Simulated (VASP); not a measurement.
# From VASP inputs to the unnamed code: GeSe (strained rocksalt)

INCAR

```
ISIF = 2
NBANDS = 17
LASPH = .TRUE.
LWAVE = .FALSE.
SIGMA = 0.01
NSW = 0
LCHARG = .TRUE.
LREAL = .FALSE.
NELM = 120
ISMEAR = 0
METAGGA = R2SCAN
IBRION = -1
EDIFF = 1E-7
PREC = Accurate
ENCUT = 520
ALGO = Normal
LELF = .TRUE.
```

KPOINTS

```
KPOINTS created by Atomic Simulation Environment
0
Gamma
8 8 8
0 0 0
```

KPOINTS_OPT

```
special points
7
Reciprocal
0.0000000000 0.0000000000 0.0000000000 1
0.5000000000 0.0000000000 0.5000000000 1
0.6250000000 0.2500000000 0.6250000000 1
0.3750000000 0.3750000000 0.7500000000 1
0.5000000000 0.5000000000 0.5000000000 1
0.5000000000 0.2500000000 0.7500000000 1
0.0000000000 0.0000000000 0.5000000000 1
```

POSCAR

```
Ge Se
 1.0000000000000000
     0.0000000000000000    2.9233261879999999    2.9233261879999999
     2.9233261879999999    0.0000000000000000    2.9233261879999999
     2.9233261879999999    2.9233261879999999    0.0000000000000000
 Ge  Se
   1   1
Cartesian
  0.0000000000000000  0.0000000000000000  0.0000000000000000
  2.9233261879999999  2.9233261879999999  2.9233261879999999
```

VASP ran with the recommended PBE PAW datasets (20 valence electrons in the cell).

Problem. Translate these files to an unnamed-code input.

Solution. 

```yaml
crystal:
  lattice:
    - [0.0, 2.923326188, 2.923326188]
    - [2.923326188, 0.0, 2.923326188]
    - [2.923326188, 2.923326188, 0.0]
  atoms:
    - { symbol: Ge, position: [0.0, 0.0, 0.0] }
    - { symbol: Se, position: [0.5, 0.5, 0.5] }
kpoints:
  mp_grid: { grid: [8, 8, 8] }
  band_path:
    path:
      - [0.0, 0.0, 0.0]
      - [0.5, 0.0, 0.5]
      - [0.625, 0.25, 0.625]
      - [0.375, 0.375, 0.75]
      - [0.5, 0.5, 0.5]
      - [0.5, 0.25, 0.75]
      - [0.0, 0.0, 0.5]
    npoints: 1
hamiltonian:
  xc: r2scan
scf:
  occupations: { method: fixed }
  n_extra_bands: 4
output:
  forces: true
  stress: true
  eigenvalues: true
  write_density: true
  write_potential: true
  elf: true
  volumetric_format: npy
```

Other inputs would serve too.

```csv
,VASP,unnamed code
gap between bands v and c,0.36 eV,0.37 eV
least direct gap,0.36 eV,0.37 eV
pressure,-5.8 GPa,-5.8 GPa
```

Each program uses its own PAW datasets. VASP's cell holds 20 valence electrons and the unnamed code's 30. The unnamed code's stress includes a Pulay correction; VASP's doesn't.

Timing: the r2SCAN single point behind this (2 atoms in its input) took 61 s of wall time on one MPI rank of Intel Xeon Platinum 8488C. Command: `mpirun -np 1 vasp_std`. The host was shared with other jobs.
